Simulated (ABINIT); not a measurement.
# TePt (F-43m) in ABINIT: further runs

Aim: see how the results for TePt move with the level of theory and the settings. Levels: PBE, SCAN. Tasks: relaxation of cell and atoms, single point.

Everything below comes from runs of ABINIT 10.8.3 (patched build). Logs are shortened: lines on timing, memory, paths and dates and some standing lists are left out, and cuts for length are marked. The log counts tension as positive stress, the text compression.

## (1) Starting point

The structure is cubic, space group F-43m (No. 216). Conventional cell: a = 5.746 Å, b = 5.746 Å, c = 5.746 Å, α = 90.00°, β = 90.00°, γ = 90.00°. Te (site symmetry -43m) is surrounded by 4 Pt at 2.49 Å. Pt (site symmetry -43m) is surrounded by 4 Te at 2.49 Å.

The cell was built by a generator and needn't be a form met in nature.

## (2) Relaxation of cell and atoms, PBE

Input file run.abi:

```
# Pseudopotentials
pp_dirpath "./"
pseudos "Te.GGA_PBE-JTH.xml, Pt.GGA_PBE-JTH.xml"

# Structure
acell 3*1.0 Angstrom
rprim
     0.0000000000     2.8730281600     2.8730281600
     2.8730281600     0.0000000000     2.8730281600
     2.8730281600     2.8730281600     0.0000000000
ntypat 2
znucl 52 78
natom 2
typat 1 2
xred
     0.7500000000     0.7500000000     0.7500000000
     0.0000000000     0.0000000000     0.0000000000
chkprim 0
chksymtnons 0
tolsym 1.0e-6

# Plane-wave basis
ecut 20.0
pawecutdg 40.0

# k points
kptopt 1
ngkpt 8 8 8
nshiftk 1
shiftk 0.0 0.0 0.0

# Exchange and correlation
ixc 11

# Bands and occupations
nband 12
occopt 3
tsmear 0.05 eV

# SCF cycle
nstep 100
tolvrs 1.0e-9

# Output
iomode 3
prtwf 0
prtden 0
prteig 0
prtebands 0

# Relaxation
ionmov 2
ntime 60
tolmxf 0.0005
optcell 2
dilatmx 1.15
ecutsm 0.5
chkdilatmx 0
```

Potentials or basis: JTH PAW PBE v2.0.

Launch:

```
> abinit run.abi > log 2>&1
```

run.abo:

```text
.Version 10.8.3 of ABINIT
 Symmetries : space group F-4 3 m (#216); Bravais cF (face-center cubic)
================================================================================
 Values of the parameters that define the memory need of the present run
     intxc =       0    ionmov =       2      iscf =      17    lmnmax =      18
     lnmax =       6     mgfft =      36  mpssoang =       3    mqgrid =    3001
     natom =       2  nloc_mem =       2    nspden =       1   nspinor =       1
    nsppol =       1      nsym =      24    n1xccc =       1    ntypat =       2
    occopt =       3   xclevel =       2
       mpw =        2120          nfft =       46656          nkpt =          29
 PAW method is used; the additional fine FFT grid is defined by:
   mgfftf=        54    nfftf =    157464
================================================================================
================================================================================

--------------------------------------------------------------------------------
------------- Echo of variables that govern the present computation ------------
--------------------------------------------------------------------------------
 -outvars: echo values of preprocessed input variables --------
            acell      1.8897261259E+00  1.8897261259E+00  1.8897261259E+00 Bohr
              amu      1.27600000E+02  1.95080000E+02
       chkdilatmx           0
          chkprim           0
      chksymtnons           0
          dilatmx      1.15000000E+00
             ecut      2.00000000E+01 Hartree
           ecutsm      5.00000000E-01 Hartree
           ionmov           2
              ixc          11
         kptrlatt        8    0    0      0    8    0      0    0    8
          kptrlen      6.14247977E+01
            natom           2
            nband          12
            ngfft          36      36      36
          ngfftdg          54      54      54
             nkpt          29
            nstep         100
             nsym          24
            ntime          60
           ntypat           2
           occopt           3
          optcell           2
        pawecutdg      4.00000000E+01 Hartree
         pawxcdev           0
           prtden           0
        prtebands           0
           prteig           0
            prtwf           0
            rprim      0.0000000000E+00  2.8730281600E+00  2.8730281600E+00
                       2.8730281600E+00  0.0000000000E+00  2.8730281600E+00
                       2.8730281600E+00  2.8730281600E+00  0.0000000000E+00
          spgroup         216
           tolmxf      5.00000000E-04
           tolsym      1.00000000E-06
           tolvrs      1.00000000E-09
           tsmear      1.83746611E-03 Hartree
            typat      1  2
           useylm           1
           xangst      4.3095422400E+00  4.3095422400E+00  4.3095422400E+00
                       0.0000000000E+00  0.0000000000E+00  0.0000000000E+00
            xcart      8.1438545616E+00  8.1438545616E+00  8.1438545616E+00
                       0.0000000000E+00  0.0000000000E+00  0.0000000000E+00
             xred      7.5000000000E-01  7.5000000000E-01  7.5000000000E-01
                       0.0000000000E+00  0.0000000000E+00  0.0000000000E+00
            znucl       52.00000   78.00000

================================================================================

 chkinp: Checking input parameters for consistency.

================================================================================
== DATASET  1 ==================================================================

--- !DatasetInfo
iteration_state: {dtset: 1, }
dimensions: {natom: 2, nkpt: 29, mband: 12, nsppol: 1, nspinor: 1, nspden: 1, mpw: 2120, }
cutoff_energies: {ecut:  20.0, pawecutdg:  40.0, }
electrons: {nelect:   1.60000000E+01, charge:   0.00000000E+00, occopt:   3.00000000E+00, tsmear:   1.83746611E-03, }
meta: {optdriver: 0, ionmov: 2, optcell: 2, iscf: 17, paral_kgb: 0, }
...

 Exchange-correlation functional for the present dataset will be:
  GGA: Perdew-Burke-Ernzerhof functional - ixc=11
  J.P.Perdew, K.Burke, M.Ernzerhof, PRL 77, 3865 (1996)

 Real(R)+Recip(G) space primitive vectors, cartesian coordinates (Bohr,Bohr^-1):
 R(1)=  0.0000000  5.4292364  5.4292364  G(1)= -0.0920940  0.0920940  0.0920940
 R(2)=  5.4292364  0.0000000  5.4292364  G(2)=  0.0920940 -0.0920940  0.0920940
 R(3)=  5.4292364  5.4292364  0.0000000  G(3)=  0.0920940  0.0920940 -0.0920940
 Unit cell volume ucvol=  3.2007094E+02 bohr^3
 Angles (23,13,12)=  6.00000000E+01  6.00000000E+01  6.00000000E+01 degrees

 Coarse grid specifications (used for wave-functions):

 getcut: wavevector=  0.0000  0.0000  0.0000  ngfft=  36  36  36
         ecut(hartree)=     26.450   => boxcut(ratio)=   2.02521

 Fine grid specifications (used for densities):

 getcut: wavevector=  0.0000  0.0000  0.0000  ngfft=  54  54  54
         ecut(hartree)=     52.900   => boxcut(ratio)=   2.14880

--- Pseudopotential description ------------------------------------------------
- pspini: atom type   1  psp file is ./Te.GGA_PBE-JTH.xml
 Pseudopotential format is: paw10
 basis_size (lnmax)=  4 (lmn_size=  8), orbitals=   0   0   1   1
 Spheres core radius: rc_sph= 2.31107438
 Shapefunction is SIN type: shapef(r)=[sin(pi*r/rshp)/(pi*r/rshp)]**2
 Radius for shape functions =  2.10488624
 Compensation charge density is not taken into account in XC energy/potential

- pspini: atom type   2  psp file is ./Pt.GGA_PBE-JTH.xml
 Pseudopotential format is: paw10
 basis_size (lnmax)=  6 (lmn_size= 18), orbitals=   0   0   1   1   2   2
 Spheres core radius: rc_sph= 2.51621648
 Shapefunction is SIN type: shapef(r)=[sin(pi*r/rshp)/(pi*r/rshp)]**2
 Radius for shape functions =  2.25451594
 Compensation charge density is not taken into account in XC energy/potential

   2.27291450E+03                                ecore*ucvol(ha*bohr**3)
--------------------------------------------------------------------------------

================================================================================

=== [ionmov= 2] Broyden-Fletcher-Goldfarb-Shanno method (forces)
================================================================================

--- Iteration: ( 1/60) Internal Cycle: (1/1)
--------------------------------------------------------------------------------

---SELF-CONSISTENT-FIELD CONVERGENCE--------------------------------------------
[... 521 lines left out ...]
 Difference of energy with previous step (new-old):
           Absolute (Ha)=-7.90088E-06
           Relative     =-2.23535E-07

 At Broyd/MD step   5, gradients are converged :
  max grad (force/stress) = 5.1879E-05 < tolmxf= 5.0000E-04 ha/bohr (free atoms)

================================================================================

 ----iterations are completed or convergence reached----

 Mean square residual over all n,k,spin=   81.416E-14; max=  85.618E-12
 reduced coordinates (array xred) for    2 atoms
       0.750000000000      0.750000000000      0.750000000000
      -0.000000000000     -0.000000000000      0.000000000000
 rms dE/dt=  1.6113E-29; max dE/dt=  2.5244E-29; dE/dt below (all hartree)
    1       0.000000000000      0.000000000000     -0.000000000000
    2       0.000000000000      0.000000000000      0.000000000000

 cartesian coordinates (angstrom) at end:
    1      4.55391751465114     4.55391751465114     4.55391751465114
    2      0.00000000000000     0.00000000000000    -0.00000000000000

 cartesian forces (hartree/bohr) at end:
    1      0.00000000000000     0.00000000000000    -0.00000000000000
    2     -0.00000000000000    -0.00000000000000     0.00000000000000
 frms,max,avg= 1.9402398E-30 2.9333669E-30   0.000E+00  0.000E+00  0.000E+00 h/b

 cartesian forces (eV/Angstrom) at end:
    1      0.00000000000000     0.00000000000000    -0.00000000000000
    2     -0.00000000000000    -0.00000000000000     0.00000000000000
 frms,max,avg= 9.9771143E-29 1.5083979E-28   0.000E+00  0.000E+00  0.000E+00 e/A
 length scales=  8.113491136586  8.113491136586  8.113491136586 bohr
              =  4.293474607432  4.293474607432  4.293474607432 angstroms
 Fermi (or HOMO) energy (hartree) =  -0.09443   Average Vxc (hartree)=  -0.34654
 Eigenvalues (hartree) for nkpt=  29  k points:
 kpt#   1, nband= 12, wtk=  0.00195, kpt=  0.0000  0.0000  0.0000 (reduced coord)
  -0.56099   -0.26841   -0.26841   -0.26841   -0.19348   -0.19348   -0.03321   -0.00365
  -0.00365   -0.00365    0.11720    0.11720
      occupation numbers for kpt#   1
   2.00000    2.00000    2.00000    2.00000    2.00000    2.00000    0.00000    0.00000
   0.00000    0.00000    0.00000    0.00000
 prteigrs : prtvol=0 or 1, do not print more k-points.

--- !EnergyTerms
iteration_state     : {dtset: 1, itime: 5, icycle: 1, }
comment             : Components of total free energy in Hartree
kinetic             :  1.02864926955280E+01
hartree             :  7.14755197983060E+00
xc                  : -6.85767409283335E+00
Ewald energy        : -3.13648437863551E+01
psp_core            :  6.01831339632254E+00
local_psp           : -2.21066006689456E+01
PAW spherical_terms :  1.53215487479446E+00
internal            : -3.53446056016584E+01
'-kT*entropy'       : -5.69690956584101E-04
total_energy        : -3.53451752926150E+01
total_energy_eV     : -9.61791216819251E+02
...

--- !EnergyTermsDC
iteration_state     : {dtset: 1, itime: 5, icycle: 1, }
comment             : '"Double-counting" decomposition of free energy'
band_energy         : -3.98861424171593E+00
Ewald energy        : -3.13648437863551E+01
psp_core            :  6.01831339632254E+00
xc_dc               : -7.76374524816196E+00
PAW spherical_terms :  1.75430712716465E+00
internal            : -3.53445827527458E+01
'-kT*entropy'       : -5.69690956584101E-04
total_energy_dc     : -3.53451524437024E+01
total_energy_dc_eV  : -9.61790595068665E+02
...

--- !EnergyTermsWithPAWCore
iteration_state     : {dtset: 1, itime: 5, icycle: 1, }
comment             : 'Components of total free energy, including PAW core contributions'
Total energy        : -2.52083385938876E+04
Total energy DC     : -2.52083385710387E+04
Total energy (eV)   : -6.85953838097746E+05
Total energy DC (eV): -6.85953837475995E+05
...

 Cartesian components of stress tensor (hartree/bohr^3)
  sigma(1 1)= -5.18792635E-07  sigma(3 2)=  0.00000000E+00
  sigma(2 2)= -5.18792635E-07  sigma(3 1)=  0.00000000E+00
  sigma(3 3)= -5.18792635E-07  sigma(2 1)=  0.00000000E+00

-Cartesian components of stress tensor (GPa)         [Pressure=  1.5263E-02 GPa]
- sigma(1 1)= -1.52634063E-02  sigma(3 2)=  0.00000000E+00
- sigma(2 2)= -1.52634063E-02  sigma(3 1)=  0.00000000E+00
- sigma(3 3)= -1.52634063E-02  sigma(2 1)=  0.00000000E+00

== END DATASET(S) ==============================================================
================================================================================

 -outvars: echo values of variables after computation  --------
            acell      8.1134911366E+00  8.1134911366E+00  8.1134911366E+00 Bohr
           etotal     -3.5345152444E+01
            fcart      1.4666834416E-30  7.3334172082E-31 -2.9333668833E-30
                      -1.4666834416E-30 -7.3334172082E-31  2.9333668833E-30
            rprim      0.0000000000E+00  7.0710678119E-01  7.0710678119E-01
                       7.0710678119E-01  0.0000000000E+00  7.0710678119E-01
                       7.0710678119E-01  7.0710678119E-01  0.0000000000E+00
           strten     -5.1879263486E-07 -5.1879263486E-07 -5.1879263486E-07
                       0.0000000000E+00  0.0000000000E+00  0.0000000000E+00
           xangst      4.5539175147E+00  4.5539175147E+00  4.5539175147E+00
                       2.3731749935E-30  1.4261350733E-31 -2.6584020081E-30
             xred      7.5000000000E-01  7.5000000000E-01  7.5000000000E-01
                      -8.0517984985E-31 -7.0462495306E-32  8.5215484672E-31
 Calculation completed.
```

Run time: 3 min. Hardware: 1 thread of Arm Neoverse V1, shared host; peak memory 0.16 GiB.

Results:

| Item | Value |
| --- | --- |
| Free energy | -961.7906 eV |
| Relaxed volume | 27.98 Å³/atom |
| Relaxed cell | a = 4.293 Å, b = 4.293 Å, c = 4.293 Å, α = 60.00°, β = 60.00°, γ = 60.00° |
| Space group after relaxing (to 0.05 Å) | F-43m (No. 216) |
| Energy gained by relaxing | 242.7 meV/atom |
| Ionic steps | 5 |
| Pressure after relaxing | 0.0 GPa |
| Band gap on the k mesh | none (metal or under the smearing width) |

The path:
| step | energy change (eV) | largest force (eV/Å) | pressure (GPa) | volume (Å³) |
| --- | --- | --- | --- | --- |
| 1 | 0.0000 | 0.0000 | 21.61 | 47.43 |
| 2 | -0.3199 | 0.0000 | 11.02 | 50.63 |
| 3 | -0.4768 | 0.0000 | 2.16 | 54.65 |
| 4 | -0.4852 | 0.0000 | 0.33 | 55.76 |
| 5 | -0.4854 | 0.0000 | 0.02 | 55.96 |

Final structure:
```
CELL_PARAMETERS angstrom
0.00000 3.03595 3.03595
3.03595 0.00000 3.03595
3.03595 3.03595 0.00000
ATOMIC_POSITIONS crystal
Te 0.75000 0.75000 0.75000
Pt 0.00000 0.00000 0.00000
```

Levels at points of the mesh, in eV from the Fermi level:
| k point | band 5 | band 6 | band 7 | band 8 | band 9 | band 10 | band 11 | band 12 |
| --- | --- | --- | --- | --- | --- | --- | --- | --- |
| (0.00, 0.00, 0.00) | -2.70 | -2.70 | 1.67 | 2.47 | 2.47 | 2.47 | 5.76 | 5.76 |
| (0.50, 0.00, 0.00) | -2.58 | -2.58 | -2.38 | 0.77 | 0.77 | 2.81 | 6.93 | 6.93 |
| (0.50, 0.50, 0.00) | -2.58 | -2.46 | -2.40 | -1.17 | -1.17 | 4.19 | 4.21 | 10.19 |

Caveat: the volume moved by over 15 %; the atomic spheres overlap.

## (3) Single point, SCAN

Input file run.abi:

```
# Pseudopotentials
pp_dirpath "./"
pseudos "Te.GGA_PBE-JTH.xml, Pt.GGA_PBE-JTH.xml"

# Structure
acell 8.1134911317 8.1134911317 8.1134911317
rprim
     0.0000000000     0.7071067812     0.7071067812
     0.7071067812     0.0000000000     0.7071067812
     0.7071067812     0.7071067812     0.0000000000
ntypat 2
znucl 52 78
natom 2
typat 1 2
xred
     0.7500000000     0.7500000000     0.7500000000
     0.0000000000     0.0000000000     0.0000000000
chkprim 0
chksymtnons 0
tolsym 1.0e-6

# Plane-wave basis
ecut 24.0
pawecutdg 46.0

# k points
kptopt 1
ngkpt 8 8 8
nshiftk 1
shiftk 0.0 0.0 0.0

# Exchange and correlation
ixc -263267
usekden 1
pawxcdev 0

# Bands and occupations
nband 12
occopt 3
tsmear 0.05 eV

# SCF cycle
nstep 100
tolvrs 1.0e-7

# Output
iomode 3
prtwf 0
prtden 0
prteig 0
prtebands 0
enunit 2
```

Potentials or basis: JTH PAW PBE v2.0.

Launch:

```
> abinit run.abi > log 2>&1
```

run.abo:

```text
.Version 10.8.3 of ABINIT
 Symmetries : space group F-4 3 m (#216); Bravais cF (face-center cubic)
================================================================================
 Values of the parameters that define the memory need of the present run
     intxc =       0    ionmov =       0      iscf =      17    lmnmax =      18
     lnmax =       6     mgfft =      36  mpssoang =       3    mqgrid =    3001
     natom =       2  nloc_mem =       2    nspden =       1   nspinor =       1
    nsppol =       1      nsym =      24    n1xccc =       1    ntypat =       2
    occopt =       3   xclevel =       2
       mpw =        2148          nfft =       46656          nkpt =          29
 PAW method is used; the additional fine FFT grid is defined by:
   mgfftf=        50    nfftf =    125000
================================================================================
================================================================================

--------------------------------------------------------------------------------
------------- Echo of variables that govern the present computation ------------
--------------------------------------------------------------------------------
 -outvars: echo values of preprocessed input variables --------
            acell      8.1134911317E+00  8.1134911317E+00  8.1134911317E+00 Bohr
              amu      1.27600000E+02  1.95080000E+02
          chkprim           0
      chksymtnons           0
             ecut      2.40000000E+01 Hartree
           enunit           2
              ixc     -263267
[... 227 lines left out ...]
PAW spherical_terms :  7.08492297964554E+01
internal            :  3.39239215999267E+01
'-kT*entropy'       : -5.60537624527984E-04
total_energy_dc     :  3.39233610623022E+01
total_energy_dc_eV  :  9.23101680628176E+02
...

--- !EnergyTermsWithPAWCore
iteration_state     : {dtset: 1, }
comment             : 'Components of total free energy, including PAW core contributions'
Total energy        : -2.52107026058755E+04
Total energy DC     : -2.52107027396490E+04
Total energy (eV)   : -6.86018166141039E+05
Total energy DC (eV): -6.86018169781201E+05
...

 Cartesian components of stress tensor (hartree/bohr^3)
  sigma(1 1)=  1.98090690E-04  sigma(3 2)=  0.00000000E+00
  sigma(2 2)=  1.98090690E-04  sigma(3 1)=  0.00000000E+00
  sigma(3 3)=  1.98090690E-04  sigma(2 1)=  0.00000000E+00

-Cartesian components of stress tensor (GPa)         [Pressure= -5.8280E+00 GPa]
- sigma(1 1)=  5.82802930E+00  sigma(3 2)=  0.00000000E+00
- sigma(2 2)=  5.82802930E+00  sigma(3 1)=  0.00000000E+00
- sigma(3 3)=  5.82802930E+00  sigma(2 1)=  0.00000000E+00

== END DATASET(S) ==============================================================
================================================================================

 -outvars: echo values of variables after computation  --------
            acell      8.1134911317E+00  8.1134911317E+00  8.1134911317E+00 Bohr
           etotal      3.3923361062E+01
            fcart      2.8160322096E-28 -9.3867740319E-29 -9.3867740319E-29
                      -2.8160322096E-28  9.3867740319E-29  9.3867740319E-29
            rprim      0.0000000000E+00  7.0710678120E-01  7.0710678120E-01
                       7.0710678120E-01  0.0000000000E+00  7.0710678120E-01
                       7.0710678120E-01  7.0710678120E-01  0.0000000000E+00
           strten      1.9809068959E-04  1.9809068959E-04  1.9809068959E-04
                       0.0000000000E+00  0.0000000000E+00  0.0000000000E+00
           xangst      4.5539175120E+00  4.5539175120E+00  4.5539175120E+00
                       0.0000000000E+00  0.0000000000E+00  0.0000000000E+00
             xred      7.5000000000E-01  7.5000000000E-01  7.5000000000E-01
                       0.0000000000E+00  0.0000000000E+00  0.0000000000E+00
 Calculation completed.
```

It took 97 s on 1 thread of Arm Neoverse V1, shared host; peak memory 0.17 GiB.

What came out:

```yaml
Free_energy: 923.1017 eV
Pressure: -5.8 GPa
Band_gap_on_the_k_mesh: none (metal or under the smearing width)
Valence_electrons_inside_the_program's_atomic_spheres: Te 3.05; Pt 8.63
```

Caveat: totals of a meta-GGA on PAW files have another zero than those of a GGA; the PAW data sets were made with another functional, which shifts forces and pressure a little. The run has no spin-orbit coupling, so splittings on Pt, Te are missing.
